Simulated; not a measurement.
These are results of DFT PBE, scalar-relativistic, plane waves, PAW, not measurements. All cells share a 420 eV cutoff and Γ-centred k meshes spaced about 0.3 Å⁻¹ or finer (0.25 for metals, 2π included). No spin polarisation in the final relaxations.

These are static total energies at zero pressure. All come from trial cells, and lower structures may exist.

Problem. Order these relaxed structures of BiAs by energy, lowest first, with the energy over the lowest of them.
A.

```
CELL_PARAMETERS angstrom
4.05660 0.00000 0.00000
-2.02830 3.51312 0.00000
0.00000 0.00000 4.53628
ATOMIC_POSITIONS crystal
Bi 0.33333 0.66667 0.05653
As 0.66667 0.33333 0.39606
```

B.

```
CELL_PARAMETERS angstrom
5.03630 0.00000 0.00000
-2.51815 4.36157 0.00000
0.00000 0.00000 6.49580
ATOMIC_POSITIONS crystal
Bi 0.33333 0.66667 0.97210
Bi 0.66667 0.33333 0.47210
As 0.33333 0.66667 0.40290
As 0.66667 0.33333 0.90290
```

C.

```
CELL_PARAMETERS angstrom
6.13765 0.00000 0.00000
0.00000 6.13765 0.00000
0.00000 0.00000 6.13765
ATOMIC_POSITIONS crystal
Bi 0.71855 0.71855 0.71855
Bi 0.78145 0.28145 0.21855
Bi 0.21855 0.78145 0.28145
Bi 0.28145 0.21855 0.78145
As 0.24615 0.24615 0.24615
As 0.25385 0.75385 0.74615
As 0.74615 0.25385 0.75385
As 0.75385 0.74615 0.25385
```

D.

```
CELL_PARAMETERS angstrom
0.00000 6.17663 3.09731
3.01142 0.00000 3.09731
3.01142 6.17663 0.00000
ATOMIC_POSITIONS crystal
Bi 0.05289 0.33334 0.66666
Bi 0.33334 0.05289 0.94711
As 0.51950 0.77347 0.22653
As 0.77347 0.51950 0.48050
```

Solution. C (0 meV/atom), A (23 meV/atom), D (39 meV/atom), B (57 meV/atom). Forms: C P2_13; A P3m1; D Fmm2; B wurtzite type, P6_3mc. Counting As atoms around Bi (those within 1.25 times the shortest such distance or 1.15 times the sum of covalent radii; a plus sign parts nearer from farther groups): C has Bi 3+3; A has Bi 3; D has Bi 4+1; B has Bi 4.

Weakly bound directions are ill-defined at this level, which has no dispersion term (P3m1), and this can change margins and order among such cells. Spin–orbit coupling, which can matter for Bi, is left out. With atoms moved at random, P2_13 went lower on a coarse mesh, which no converged run confirmed; P3m1 came back. Without a clear test, and held by symmetry: Fmm2 and P6_3mc. Some structure types and database cells were kept out of the candidates from the start, so a known form may be missing.

Run times: 8 of the runs behind this (PBE cell relaxation; inputs of 2 to 8 atoms) needed 12 s to 9.7 min of wall time each (median 42 s), on one thread of Intel Xeon at 2.3 GHz. Launch command: `dft run input.yaml --threads 1 --pin off --max-ram 2560MiB --backend cpu --events-out ev --progress --plain --runs-dir out`. The hosts were shared, and the program was a development build.
